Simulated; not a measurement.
**LaN: a single-point run**

Aim: a sound single-point run of LaN. The structure is shown as the input types it.

Program: an electronic-structure code. Level of theory: density functional or hybrid calculation with the settings of its input, plane waves (as first typed). These are calculated values, not measurements.

## 1. The structure to begin with

Symmetry: Fm-3m, No. 225, cubic system. The conventional cell has a = 5.306 Å, b = 5.306 Å, c = 5.306 Å, α = 90.00°, β = 90.00°, γ = 90.00°. La (site symmetry m-3m) has 6 N at 2.65 Å as nearest neighbours. N (site symmetry m-3m) is surrounded by 6 La at 2.65 Å.

Coordinates:

```
La N
1.0
     0.00000    2.65276    2.65276
     2.65276    0.00000    2.65276
     2.65276    2.65276    0.00000
La N
1 1
Direct
  0.00000 0.00000 0.00000
  0.50000 0.50000 0.50000
```

## 2. The calculation

The input, input.yaml:

```yaml
crystal:
  lattice:
    - [0.0, 2.6527572743, 2.6527572743]
    - [2.6527572743, 0.0, 2.6527572743]
    - [2.6527572743, 2.6527572743, 0.0]
  atoms:
    - { symbol: La, position: [0.0, 0.0, 0.0] }
    - { symbol: "N", position: [0.5, 0.5, 0.5] }
kpoints:
  mp_grid: { grid: [6, 6, 6] }
hamiltonian:
  xc: pbesol
scf:
  occupations: { method: fermi_dirac, width: 0.02 }
  n_extra_bands: 4
  convergence: { dr2_threshold: 1.0 }
  max_iter: 99
output:
  forces: true
  stress: true
  eigenvalues: true
```

Run with:

```bash
$ dft run input.yaml --threads 4 --pin off --max-ram 3686MiB --backend cpu --events-out ev --progress --plain --runs-dir out
```

**Question.** How will this run end, and is anything wrong with its input?

The program finished normally, with warnings (force scf threshold loose, stress scf threshold loose). Its log warns: «scf.convergence.dr2_threshold = 1e0 eV is looser than this run's default, which is 1e-7 eV or tighter. The error in the forces grows as the threshold's square root ...»

Look at the input: scf.convergence.dr2_threshold is 1.0. The threshold is looser than the default, so the loop may stop short of self-consistency.

The test: delete scf.convergence.dr2_threshold (the default then holds).

The run behind this (2 atoms in its input) took 0.68 s of wall time on 4 threads (processor not recorded). The program was a development build.
